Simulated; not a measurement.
# Run, Cs2TeO3

input.yaml

```yaml
crystal:
  lattice:
    - [3.346319, 5.795991, 0.0]
    - [-3.346319, 5.795991, 0.0]
    - [0.0, 0.0, 7.53468]
  atoms:
    - { symbol: Cs, position: [0.0, 0.0, 0.0] }
    - { symbol: O, position: [0.269, 0.1126, 0.2595] }
    - { symbol: O, position: [0.6184, 0.269, 0.2595] }
    - { symbol: O, position: [0.1126, 0.6184, 0.2595] }
    - { symbol: O, position: [0.731, 0.8874, 0.7405] }
    - { symbol: O, position: [0.3816, 0.731, 0.7405] }
    - { symbol: O, position: [0.8874, 0.3816, 0.7405] }
    - { symbol: Cs, position: [0.3333, 0.3334, 0.6246] }
    - { symbol: Cs, position: [0.6667, 0.6666, 0.3754] }
    - { symbol: Te, position: [0.3333, 0.3334, 0.14428] }
    - { symbol: Te, position: [0.6667, 0.6666, 0.85572] }
    - { symbol: Cs, position: [0.0, 0.0, 0.5] }
  symmetry: { tolerance: 0.0003 }
kpoints:
  mp_grid: { grid: [5, 5, 4], shift: [0, 0, 0] }
  band_path:
    path:
      - [0.0, 0.0, 0.0]
      - [3.0e-07, -0.5, 0.0]
      - [0.33333364, -0.33333333, 0.0]
      - [0.0, 0.0, 0.0]
      - [0.0, 0.0, 0.5]
      - [3.0e-07, -0.5, 0.5]
      - [0.33333364, -0.33333333, 0.5]
      - [0.0, 0.0, 0.5]
      - [3.0e-07, -0.5, 0.5]
      - [3.0e-07, -0.5, 0.0]
      - [0.33333364, -0.33333333, 0.5]
    npoints: 6
magnetization:
  spin_polarized: false
scf:
  occupations: { method: gaussian, width: 0.0808 }
  lower_state_search: "off"
  max_iter: 200
hamiltonian:
  pseudopotentials: { kind: paw }
  xc: r2scan
basis:
  ecutwfc: 500
  fft_grid_basis: typed
output:
  forces: true
  stress: true
  eigenvalues: true
  populations: true
  elf: true
  write_potential: true
  volumetric_format: npy
  dos:
    e_range: [-12, 8]
    de: 0.05
    projected: { site_lists: { Cs: [Cs], O: [O], Te: [Te] } }
checkpoint:
  read: saved_state
```

The saved state is an earlier solution for the same cell, perhaps on another mesh. 

Output (shortened):

```
SCF iter   1: F=-40147.8594 eV  Δρ=6.36e-4  dr2=2.20e-4  dr2_τ=3.76e-4
SCF iter   2: F=-40147.8595 eV  Δρ=3.29e-4  dr2=5.54e-5  dr2_τ=1.11e-4
SCF iter   3: F=-40147.8595 eV  Δρ=8.42e-5  dr2=1.43e-5  dr2_τ=5.87e-6
SCF iter   4: F=-40147.8595 eV  Δρ=2.36e-5  dr2=1.14e-6  dr2_τ=2.42e-7
SCF iter   5: F=-40147.8595 eV  Δρ=7.36e-6  dr2=1.21e-7  dr2_τ=1.97e-8
SCF iter   6: F=-40147.8595 eV  Δρ=2.18e-6  dr2=7.24e-9  dr2_τ=8.79e-10
Free energy (F): -40147.8595 eV
Harris-Foulkes:  -40147.8595 eV  (|F-HF|=7.64e-9)
Internal energy: -40147.8595 eV  (E = F + TS)
E sigma→0 (E₀):  -40147.8595 eV
Fermi energy:    6.7577 eV
--- Forces (eV/Å), atoms counted from 1 ---
  atom   1  Cs     0.0000     0.0000     0.0000
  atom   2  O     -0.5823     1.8657    -0.8277
  atom   3  O     -1.3246    -1.4372    -0.8277
  atom   4  O      1.9069    -0.4285    -0.8277
  atom   5  O      0.5823    -1.8657     0.8277
  atom   6  O      1.3246     1.4372     0.8277
  atom   7  O     -1.9069     0.4285     0.8277
  atom   8  Cs     0.0000     0.0000     0.0621
  atom   9  Cs     0.0000     0.0000    -0.0621
  atom  10  Te     0.0000     0.0000     2.2746
  atom  11  Te     0.0000     0.0000    -2.2746
  atom  12  Cs     0.0000     0.0000     0.0000
--- Stress (GPa, compression-positive) ---
       -2.4305       0.0000       0.0000
        0.0000      -2.4305       0.0000
        0.0000       0.0000       1.1835
  P = ⅓ Tr σ = -1.2259 GPa (-12.259 kbar)
```

Absolute energies hang on the potentials; compare differences alone.

Origin: a known structure type with other elements, at an estimated volume, so it need not be a known compound. Caveats: atoms or cell far from equilibrium.

Timing: the run behind this (12 atoms in its input) needed 37 s of wall time on one thread (processor not recorded). The program was a development build.
